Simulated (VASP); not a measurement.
The system is CrTe2.

```
CELL_PARAMETERS angstrom
3.81000 0.00000 0.00000
-1.90500 3.29956 0.00000
0.00000 0.00000 12.26000
ATOMIC_POSITIONS crystal
Cr 0.00000 0.00000 0.00000
Cr 0.00000 0.00000 0.50000
Te 0.33333 0.66667 0.12650
Te 0.33333 0.66667 0.62650
Te 0.66667 0.33333 0.37350
Te 0.66667 0.33333 0.87350
```

The cell was built by a generator and isn't the measured one.

Base run:

* Program: VASP 6.6.1
* Functional: r2SCAN
* Potentials or basis: VASP PAW PBE potentials, release 64 (Cr_pv, Te)
* Cutoff: 520 eV
* k mesh: 12 × 12 × 4
* Occupations: fermi-dirac, width 0.05 eV
* Spin: collinear spin, antiferromagnetic start
* Starting moments: [3.0, -3.0, 0.0, 0.0, 0.0, 0.0] μB

Its results: band gap on the k mesh none (metal or under the smearing width); pressure 1.9 GPa; net moment 0.00 μB per cell; site moments Cr +3.10, -3.10; Te -0.21, +0.21 μB; largest force 0.011 eV/Å.

The run is repeated on the same cell with these changes: spin from collinear spin, antiferromagnetic start to collinear spin, ferromagnetic start; moments at the start from [3.0, -3.0, 0.0, 0.0, 0.0, 0.0] to [3.0, 3.0, 0.0, 0.0, 0.0, 0.0]. What comes out?

Band gap on the k mesh none (metal or under the smearing width); pressure 1.6 GPa; net moment 5.11 μB per cell; site moments Cr +3.04; Te -0.23 μB; largest force 0.004 eV/Å.

Caveats: the PAW data sets were made with another functional, which shifts forces and pressure a little.

Cost: of two timed runs behind this (r2SCAN single point; inputs of 6 atoms), the shorter needed 63 min of wall time and the longer 66 min, on one MPI rank of Intel Xeon Platinum 8488C (Sapphire Rapids). Launch command: `mpirun -np 1 vasp_std > vasp.out`. The hosts were shared with other jobs.
